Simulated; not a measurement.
## FeO: energy less free atoms and pressure against volume per atom

All results are calculated. Periodic Kohn-Sham DFT of a crystal at fixed atoms; pressure and stress are positive in compression; the energy is the free energy less that of spherical unpolarised free atoms; site moments are those in the method's own spheres, positive along +z.

Cell of the first row (space group F-43m, No. 216):
```
cell vectors (Å)
   0.0000     2.2700     2.2700
   2.2700     0.0000     2.2700
   2.2700     2.2700     0.0000
atoms (fractions of the cell vectors)
Fe  0.00000  0.00000  0.00000
O   0.25000  0.25000  0.25000
```

Settings of every row: method all-electron LAPW; functional PBE; relativity scalar; k mesh 13x13x13; filling fermi-dirac; smearing width 0.08 eV; basis error target 0.5 meV/atom; nucleus gaussian.

Atom:
| element | start moment (bohr magneton) |
| --- | --- |
| Fe | 3 |
| O | 0 |

Limits: semilocal functional can close the gap of open d or f salts; the cell comes from a prototype or a list of computed structures and needn't be the stable phase; with one magnetic atom in the cell only parallel moments are possible.

| row | volume per atom (Å³) | energy less free atoms (eV/atom) | pressure (GPa) | cell moment (bohr magneton) |
| --- | --- | --- | --- | --- |
| 1 | 11.698 | -7.9157 | 6.415 | 4.001 |
| 2 | 11.941 | -7.9229 | 3.039 | 4.006 |
| 3 | 12.185 | -7.9251 | -0.004 | 4.01 |
| 4 | 12.429 | ? | ? | ? |
| 5 | 12.672 | -7.9169 | -5.196 | 4.014 |

Question: what energy less free atoms and pressure should row 4 give?

Worked fit of energy less free atoms. Take u = (V_r/V)^(2/3) − 1 with V_r = 12.063 Å³ an atom, which is twice the finite (Eulerian) strain; such expansions in the strain, on which the Birch-Murnaghan equation of state is built, carry the rest volume and the bulk modulus. The shown rows have u = 0.02069, 0.0068, -0.00669, -0.0323. Least squares give energy less free atoms = −7.92458 + 0.1681 × u + 12.568 × u² eV/atom; a straight line predicts inner rows, each left out in turn, worse (root mean square 0.0055 against 9.8e-05 eV/atom). All shown rows lie on it to the printed digit. Its lowest point lies at u = -0.0067, or V = 12.19 Å³ an atom, and the curvature there gives the bulk modulus at fixed shape and fractions, B = (4/9)(1 + u)² E″(u)/V = 145 GPa. The withheld row has u = -0.01973, so the fit gives −7.92458 + 0.1681 × (-0.01973) + 12.568 × (-0.01973)² = -7.9230 eV/atom.

The calculation gave -7.923 eV/atom. The fit meets it to the printed digit.

Worked fit of pressure. Take u = (V_r/V)^(2/3) − 1 with V_r = 12.063 Å³ an atom, which is twice the finite (Eulerian) strain; such expansions in the strain, on which the Birch-Murnaghan equation of state is built, carry the rest volume and the bulk modulus. The shown rows have u = 0.02069, 0.0068, -0.00669, -0.0323. Least squares give pressure = 1.4781 + 226.071 × u + 602.46 × u² GPa; a straight line predicts inner rows, each left out in turn, worse (root mean square 0.26 against 0.0086 GPa). The rows lie off it by 0.002, -0.004, 0.003, -0.001. The pressure vanishes at u = -0.0067, or V = 12.18 Å³ an atom, and there the bulk modulus at fixed shape and fractions is B = −V dP/dV = (2/3)(1 + u) dP/du = 144 GPa. The withheld row has u = -0.01973, so the fit gives 1.4781 + 226.071 × (-0.01973) + 602.46 × (-0.01973)² = -2.748 GPa.

The calculation gave -2.74 GPa. The fit lies 0.008 GPa (0.069 % of the column's range) below it; its largest miss of a shown row is 0.004 GPa.

The other values of row 4: cell moment 4.012 bohr magneton.

Time and hardware: 5 timed runs behind this (inputs of 2 atoms) took 67 to 79 s of wall time each (median 71 s), on one thread (processor not recorded). The program was a development build.
